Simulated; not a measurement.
An input:

```yaml
crystal:
  lattice:
    - [2.7522346856, 0.0, 0.0]
    - [-1.3761173428, 2.3835051549, 0.0]
    - [0.0, 0.0, 4.4378719525]
  atoms:
    - { symbol: Re, position: [0.3333333333, 0.6666666667, 0.25] }
    - { symbol: Re, position: [0.6666666667, 0.3333333333, 0.75] }
hamiltonian:
  xc: pbesol
  pseudopotentials:
    kind: paw_fr
    paw:
      Re: "pseudopotentials/Re.paw"
basis:
  ecutwfc: 420
  fft_grid_basis: typed
kpoints:
  mp_grid: { grid: [13, 13, 7], shift: [0, 0, 0] }
magnetization:
  noncollinear: true
  spin_orbit: true
scf:
  occupations: { method: fermi_dirac, width: 0.1 }
```

and its output:

```
Warning: the record states the generating functional pbe (its physics header spells it `PBE`), which answers neither for hamiltonian.xc's functional nor for the pbesol family's — results may be inconsistent (PPs are generated against a specific XC)
Engine: dft, x86_64-unknown-linux-gnu
Pseudopotentials: kind: paw_fr
Pseudopotential: Re, paw_fr, valence charge 15, recommended cutoff 420 eV (normal) 
Functional definition: PBEsol
  exchange = pbesol_x
  correlation = pbesol_c
non-collinear run that drives no moment, with spin-orbit: no starting moment large enough to seed its density (crystal.atoms[].spin), no starting occupations that ask for one, no magnetisation constraint and no magnetic field, so the semilocal B_xc is pinned to zero
Crystal: 2 atoms, lattice volume = 29.112 Å³
Basis set: ecut = 420 eV, 573 PW (Γ)
Bands: 38, of which v1, the nominal top of the filled ones, is band 30 counted from 1 (29 counted from 0)
Symmetry: 24 space group operations + 24 with time reversal
Magnetic group: BNS 194.264 (UNI 1494), of the structure as read, at distance tolerance 3.1e-5 Å
k-points: 84 of 1183
Projection manifold: j_resolved (fully-relativistic pseudo-atomic orbitals)
Non-local potential: Re, projectors of the file, l = 0: 3, l = 1: 4, l = 2: 4, l = 3: 2
PAW form: soft (Blöchl's): semilocal exchange-correlation on the pseudo side does not see the compensation charge
PAW frozen core: Re, regenerated for the run's functional, and the local potential with it (the file was generated under x = pbe(κ = 0.804, μ = 0.2195149727645171), c = pbe(β = 0.06672455060314922))
PAW one-centre angular grid: Re, 590 points (default); XC on 64 Gauss nodes
Initial density: superposition of atomic densities (chi_scale 0.1, normalization cell)
Initial wavefunctions: pseudopotential atomic-orbital guess
Functional: x = pbesol(κ = 0.804, μ = 0.12345679012345678), c = pbesol(β = 0.046)
SCF iter   1: F=—  HF=-21527.724408 eV  |F-HF|=—  |Δ(HF+E_count)|=         —  Δρ=6.26e-2  dr2=1.05e0  dr2_m=0.00e0 (ungated)  ethr=3.10e-3  |M|=0.00e0 ∫|m|=0.00e0 μB  |m|>n=0.0e0 m-floor=0.0e0 τ_xc=0.0e0  β_m=0.30  ⟨swp⟩=5.7  Hψ=7000  notcnv=0  defer=2
SCF iter   2: F=—  HF=-21527.522024 eV  |F-HF|=—  |Δ(HF+E_count)|=   2.02e-1  Δρ=4.59e-2  dr2=5.54e-1  dr2_m=0.00e0 (ungated)  ethr=3.10e-3  |M|=0.00e0 ∫|m|=0.00e0 μB  |m|>n=0.0e0 m-floor=0.0e0 τ_xc=0.0e0  β_m=0.65  ⟨swp⟩=2.0  Hψ=2163  notcnv=0  defer=86
SCF iter   3: F=—  HF=-21527.300227 eV  |F-HF|=—  |Δ(HF+E_count)|=   2.22e-1  Δρ=2.67e-3  dr2=7.77e-4  dr2_m=0.00e0 (ungated)  ethr=1.85e-3  |M|=0.00e0 ∫|m|=0.00e0 μB  |m|>n=0.0e0 m-floor=0.0e0 τ_xc=0.0e0  β_m=0.79  ⟨swp⟩=3.0  Hψ=3011  notcnv=0  defer=90
SCF iter   4: F=—  HF=-21527.301306 eV  |F-HF|=—  |Δ(HF+E_count)|=   1.08e-3  Δρ=4.55e-4  dr2=3.89e-5  dr2_m=0.00e0 (ungated)  ethr=2.59e-6  |M|=0.00e0 ∫|m|=0.00e0 μB  |m|>n=0.0e0 m-floor=0.0e0 τ_xc=0.0e0  β_m=0.80  ⟨swp⟩=2.0  Hψ=2798  notcnv=0  defer=84
SCF iter   5: F=—  HF=-21527.301305 eV  |F-HF|=—  |Δ(HF+E_count)|=   9.20e-7  Δρ=4.69e-5  dr2=3.95e-7  dr2_m=0.00e0 (ungated)  ethr=1.30e-7  |M|=0.00e0 ∫|m|=0.00e0 μB  |m|>n=0.0e0 m-floor=0.0e0 τ_xc=0.0e0  β_m=0.80  ⟨swp⟩=2.0  Hψ=2184  notcnv=0  defer=84
SCF iter   6: F=-21527.301305 eV  HF=-21527.301305 eV  |F-HF|=1.49e-8  |Δ(HF+E_count)|=   7.77e-8  Δρ=1.11e-5  dr2=2.43e-8  dr2_m=0.00e0 (ungated)  ethr=3.33e-10  |M|=0.00e0 ∫|m|=0.00e0 μB  |m|>n=0.0e0 m-floor=0.0e0 τ_xc=0.0e0  ⟨swp⟩=3.0  Hψ=3586  notcnv=0
SCF 1 converged in 6 iterations: F = -21527.301305 eV  dr2 = 2.43e-8
SCF converged after 6 iterations
Magnetization: |M| = 0.0000 μB,  M = (+0.0000, +0.0000, +0.0000) μB
Absolute magnetization: 0.0000 μB (∫|m|)
  site 0: m = (+0.0000, +0.0000, +0.0000) μB, |m| = 0.0000 μB  (R = 1.13 Å)
  site 1: m = (+0.0000, +0.0000, +0.0000) μB, |m| = 0.0000 μB  (R = 1.13 Å)
Free energy (F): -21527.301305 eV
Harris-Foulkes:  -21527.301305 eV  (|F-HF|=1.49e-8)
Internal energy: -21527.252145 eV  (E = F + TS)
E sigma→0 (E₀):  -21527.276725 eV
Entropy (-TS):   -0.049160 eV (-24.580 meV/atom)
Fermi energy:    24.157610 eV
--- Per-component energies (eV) ---
  E_band       = -145.926602
  E_kinetic    = 1083.580176
  E_local      = -1498.731426  (includes V_loc(G=0)·N_el)
  E_nonlocal   = 89.552296
  E_hartree    = 537.918564
  E_xc         = -801.275659
  E_vxc        = -608.437366  (∫ρ·V_xc dr)
  E_paw        = -17106.445831  (= ΣΔE_a)
  E_vpaw       = -287.725159  (= ΣTr[D̂ρ^β])
  E_aug_tail   = -0.000148  (compensation charges beyond the density's cutoff)
  E_ewald      = -3832.326494
  E_core_change = 0.476376  (= ΣΔE_core)
  E_smearing   = -0.049160  (= −TS)
  E_closure    = 0.000000  (closes the sum)
  Σ components = -21527.301305   (vs F -21527.301305, Δ=0.00e0)
```

Time and hardware: the run behind this (2 atoms in its input) took 9.7 s (wall time) on one thread (processor not recorded). The program was a development build.
